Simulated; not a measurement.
The calculation used DFT PBE, scalar-relativistic, plane waves, PAW. Settings: cutoff 420 eV, Γ-centred meshes spaced at most about 0.3 Å⁻¹, and about 0.25 Å⁻¹ or finer for metals (2π included), Gaussian smearing. No spin polarisation.

Temperature and zero-point effects are left out.

Two forms of Sc₂AlN₂ were relaxed alike.

A.

Space group P3m1 (No. 156). a = 3.129 Å, b = 3.129 Å, c = 7.430 Å, α = 90.00°, β = 90.00°, γ = 120.00°
```
atom  site  symmetry       x       y       z
  Sc    1a       3m.  0.0000  0.0000  0.9958
  Sc    1c       3m.  0.6667  0.3333  0.6564
  Al    1b       3m.  0.3333  0.6667  0.3232
   N    1c       3m.  0.6667  0.3333  0.1970
   N    1b       3m.  0.3333  0.6667  0.8276
```

B.

Space group I4/mmm (No. 139). a = 3.204 Å, b = 3.204 Å, c = 12.192 Å, α = 90.00°, β = 90.00°, γ = 90.00°
| atom | site | symmetry | x | y | z |
| --- | --- | --- | --- | --- | --- |
| Sc | 4e | 4mm | 0.5000 | 0.5000 | 0.1608 |
| Al | 2a | 4/mmm | 0.0000 | 0.0000 | 0.0000 |
| N | 4e | 4mm | 0.5000 | 0.5000 | 0.3396 |

Question: Which is lower in energy, and by how much?

Answer: B is lower, by 43 meV/atom. A has space group P3m1 (No. 156), 12.6 Å³/atom and no gap on its mesh; B has space group I4/mmm (No. 139), 12.5 Å³/atom and no gap. Counting N atoms around Al and Sc (those within 1.25 times the shortest such distance or 1.15 times the sum of covalent radii; a slash parts the counts of unlike sites), A has Sc 3/6, Al 3 and B has Sc 5, Al 2. In A, around Sc on its first site lie 3 N at 2.20 Å, 3 N at 2.34 Å, 3 Al at 3.03 Å and 9 Sc at 3.10–3.13 Å; around Al lie 3 N at 2.04 Å and 6 Sc at 3.03–3.06 Å; around N on its first site lie 3 Al at 2.04 Å and 3 Sc at 2.34 Å; 2 more sites not described. In B, Sc has 5 N at 2.18–2.27 Å and 4 Al at 3.00 Å; Al is surrounded by 2 N at 1.96 Å and 8 Sc at 3.00 Å; N is surrounded by 1 Al at 1.96 Å and 5 Sc at 2.18–2.27 Å. Both come from invented guesses.

A magnetic state wasn't ruled out in cells without spin, among them P3m1, I4/mmm. Cells relaxed within their symmetry can be saddle points.

B is the favoured of these two arrangements, and the reason probably lies in how nitrogen is shared between the metals. Per formula unit both forms have the same total number of metal–N contacts, but B exchanges an Al–N contact for a Sc–N one and gives every Sc the same fivefold nitrogen environment, whereas A leaves one Sc with only three N neighbours. Sc is the more electropositive metal and bonds strongly to nitrogen through Sc 3d–N 2p mixing. B can be read as rock-salt-like ScN double layers separated by square Al sheets. The nearly equal volumes suggest that packing density matters little.

With Sc and Al both trivalent, nitrogen cannot take up all the valence electrons. The surplus probably occupies Sc 3d and Al 3s/3p states, with metallic Sc–Al bonding in both forms. The missing gap doesn't distinguish them, since an odd electron count per primitive cell rules one out when spins are paired. The ordering doesn't show that either form would resist decomposition into ScN and Al-containing phases.
